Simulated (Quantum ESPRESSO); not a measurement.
Here is a Quantum ESPRESSO 7.5 calculation.

pw.in

```
&CONTROL
  calculation = 'vc-relax'
  prefix = 'pwscf'
  outdir = './tmp'
  pseudo_dir = './pseudo'
  tprnfor = .true.
  tstress = .true.
  disk_io = 'low'
  nstep = 40
  forc_conv_thr = 0.0004
  etot_conv_thr = 1d-05
/
&SYSTEM
  ibrav = 0
  nat = 2
  ntyp = 2
  ecutwfc = 70
  nbnd = 15
  input_dft = 'XC-000I-000I-120L-135L-000I-000I'
  occupations = 'smearing'
  smearing = 'fd'
  degauss = 0.00367493
/
&ELECTRONS
  conv_thr = 4d-10
  electron_maxstep = 120
  mixing_beta = 0.5
/
&IONS
  ion_dynamics = 'bfgs'
/
&CELL
  cell_dynamics = 'bfgs'
  press = 0
  press_conv_thr = 0.3
/
ATOMIC_SPECIES
Ti    47.8670 Ti_ONCV_PBE-1.2.upf
P     30.9738 P_ONCV_PBE-1.2.upf
CELL_PARAMETERS angstrom
   0.0000000000    2.7753000000    2.7753000000
   2.7753000000    0.0000000000    2.7753000000
   2.7753000000    2.7753000000    0.0000000000
ATOMIC_POSITIONS angstrom
Ti     2.7753000000    2.7753000000    2.7753000000
P      1.3876500000    1.3876500000    1.3876500000
K_POINTS automatic
8 8 8 0 0 0
```

Potentials or basis: SG15 PBE 1.2.

Launch:

```sh
$ OMP_NUM_THREADS=1 mpirun -n 2 pw.x -nk 2 -in pw.in > pw.out
```

(1) What does it give for the relaxed volume?

(2) Estimate the space group after relaxing (to 0.05 Å).

Answers

(1) 20.81 Å³/atom.

(2) F-43m (No. 216).

Caveat: the potentials were made for another functional, which shifts forces and pressure.

The AM05 cell relaxation behind this (2 atoms in its input) took 46 s on 2 MPI ranks of Arm Neoverse V1. The host was shared with other jobs, which can slow a run.
